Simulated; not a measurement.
Computed with DFT PBE, scalar-relativistic, plane waves, PAW. All cells share a 420 eV cutoff and Γ-centred k meshes spaced at most about 0.3 Å⁻¹ (about 0.25 or finer for metals, 2π included). No spin polarisation.

Temperature and zero-point effects are left out.

Question: Order these relaxed structures of Hf2NbO2 by energy, lowest first, with the energy over the lowest of them.
A.

```xyz
5
Lattice="-1.4940 2.2427 5.0324 1.4940 -2.2427 5.0324 1.4940 2.2427 -5.0324" Properties=species:S:1:pos:R:3 pbc="T T T"
Hf    0.0000    0.0000    6.5297
Hf    0.0000    0.0000    3.5352
Nb    0.0000    0.0000    0.0000
O     0.0000    2.2427    3.2721
O     1.4940    0.0000    1.7603
```

B.

```xyz
5
Lattice="3.2249 0.0000 0.0000 -1.6125 2.7929 0.0000 0.0000 0.0000 9.7953" Properties=species:S:1:pos:R:3 pbc="T T T"
Hf    1.6125    0.9310    7.3050
Hf    0.0000    1.8619    2.4902
Nb    0.0000    0.0000    0.0000
O     0.0000    1.8619    6.3903
O     1.6125    0.9310    3.4049
```

C.

```xyz
5
Lattice="-1.6037 1.6037 6.6004 1.6037 -1.6037 6.6004 1.6037 1.6037 -6.6004" Properties=species:S:1:pos:R:3 pbc="T T T"
Hf    0.0000    0.0000    1.8898
Hf    0.0000    0.0000   11.3110
Nb    0.0000    0.0000    6.6004
O     0.0000    0.0000    8.9856
O     0.0000    0.0000    4.2153
```

Answer: C (0 meV/atom), B (12 meV/atom), A (85 meV/atom). Forms: C I4/mmm; B P-3m1; A Immm. Counting O atoms around Hf and Nb (those within 1.25 times the shortest such distance or 1.15 times the sum of covalent radii; the shortest distance is added where it is long for a bond): C has Hf 5, Nb 2; B has Hf 3, Nb 6 from 3.9 Å; A has Hf 4, Nb 4. All come from invented guesses.

For metals, differences of a few meV/atom aren't resolved. Weakly bound directions are ill-defined at this level, which has no dispersion term (P-3m1), and this can change margins and order among such cells. These runs have no spin–orbit coupling, which can matter for Hf. In I4/mmm, P-3m1, Immm an odd number of electrons in the primitive cell allows no gap without spin; a larger cell or a magnetic state could open one. A magnetic state wasn't ruled out in cells without spin, among them I4/mmm, P-3m1, Immm. Cells relaxed within their symmetry can be saddle points. Some candidate types were left out of the draw beforehand, so a known form may be missing.
